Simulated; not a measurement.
## Structures of WS: which is lowest?

Plane-wave DFT with scalar-relativistic PAW potentials, cutoff 420 eV, Γ-centred meshes chosen by cell and gap, Gaussian smearing with energies taken to zero width. Every cell was relaxed (cell and atoms) in a run of its own, within the symmetry of its start. Functional: PBE.

Relaxed structures (starts from databases or built by putting these elements on another compound's sites):
A. Cmcm, 4 atoms in the computed cell, a = 2.934 Å, b = 13.718 Å, c = 4.012 Å; sites (symmetry × multiplicity) W m2m × 4, S m2m × 4; start: built
B. R3m, 2 atoms in the computed cell, a = 3.029 Å, c = 12.191 Å; sites (symmetry × multiplicity) W 3m × 3, S 3m × 3; start: built
C. Pmmn, 4 atoms in the computed cell, a = 4.050 Å, b = 4.480 Å, c = 3.192 Å; sites (symmetry × multiplicity) W mm2 × 2, S mm2 × 2; start: built

Question: Rank them by energy. Could pressure change the order?

Answer:
| structure | group | E − E(lowest) (meV/atom) | V (Å³/atom) | gap on mesh (eV) |
| --- | --- | --- | --- | --- |
| B | R3m | 0.0 | 16.14 | 0.00 |
| A | Cmcm | 394 | 20.18 | 0.00 |
| C | Pmmn | 454 | 14.48 | 0.00 |

B is lowest, 394 meV/atom under A. C is denser by 1.67 Å³/atom, so pressure favours it: ΔE/ΔV, with ΔE in eV and 1 eV/Å³ = 160.2 GPa, gives about 44 GPa for equal enthalpy if both cells were rigid; at such pressures compression changes ΔV much, so this is a scale only. Other structures may lie lower than all of these, and vibrations aren't counted.

Spin-orbit coupling is left out, which matters for the bands of heavy elements.

Timing: 4 timed runs behind this (PBE cell relaxation; inputs of 2 to 4 atoms) took 25 s to 4.4 min of wall time each, on one thread of Arm Neoverse V1 or Intel Xeon Platinum 8488C (Sapphire Rapids). Launch command: `dft run input.yaml --threads 1 --pin off --max-ram 2560MiB --backend cpu --events-out ev --progress --plain --runs-dir out`. The hosts were shared with other jobs. The program was a development build.
